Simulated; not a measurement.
Two states of CoPdO2

```
CELL_PARAMETERS angstrom
1.43611 2.52984 -0.01327
-1.45776 2.54234 -0.01366
0.00804 -1.72330 5.97146
ATOMIC_POSITIONS crystal
Pd 0.91616 0.05457 0.95463
Co 0.49406 0.57668 0.48645
O 0.14159 0.18858 0.32854
O 0.99390 0.87106 0.63200
```

The numbers come from plane-wave PAW DFT: PBE, with U_eff = 6.62 eV on Co d, U_eff = 1.88 eV on Pd d (all-electron-ortho-atomic projectors), 420 eV, 7×7×3 (shifted by 0.5, 0.5, 0.5 steps) k points, cold occupations (width 0.0387 eV). Nothing was relaxed.

State A: no moments (collinear spin). State B: Co2 down, O3 down (collinear spin).

Problem. Compare the two self-consistent states.

Solution. State A is lower by 144.1 meV an atom at zero smearing.

```json
{"state": "A", "free energy (meV/atom)": "0.0", "largest moment in a small sphere (μB)": "0.02", "net moment (μB/cell)": "0.02", "gap on mesh (eV)": "metal", "pressure (GPa)": "10.0", "largest force (eV/Å)": "8.81"}
{"state": "B", "free energy (meV/atom)": "144.1", "largest moment in a small sphere (μB)": "2.71", "net moment (μB/cell)": "3.98", "gap on mesh (eV)": "metal", "pressure (GPa)": "31.3", "largest force (eV/Å)": "7.61"}
```

Origin: a strained cell with displaced atoms, so it need not be a known compound. Caveats: the k mesh is coarse if the cell is a metal; atoms or cell far from equilibrium; another magnetic order, which this cell may not hold, can open a gap.

Of two timed runs behind this (inputs of 4 atoms), the shorter took 2 min of wall time and the longer 3.5 min, on one thread of Intel Xeon Platinum 8259CL (Skylake/Cascade Lake). Launch command: `dft run input.yaml --threads 1 --pin off --max-ram 2560MiB --backend cpu --events-out ev --progress --plain --runs-dir out`. The hosts were shared, and the program was a development build.
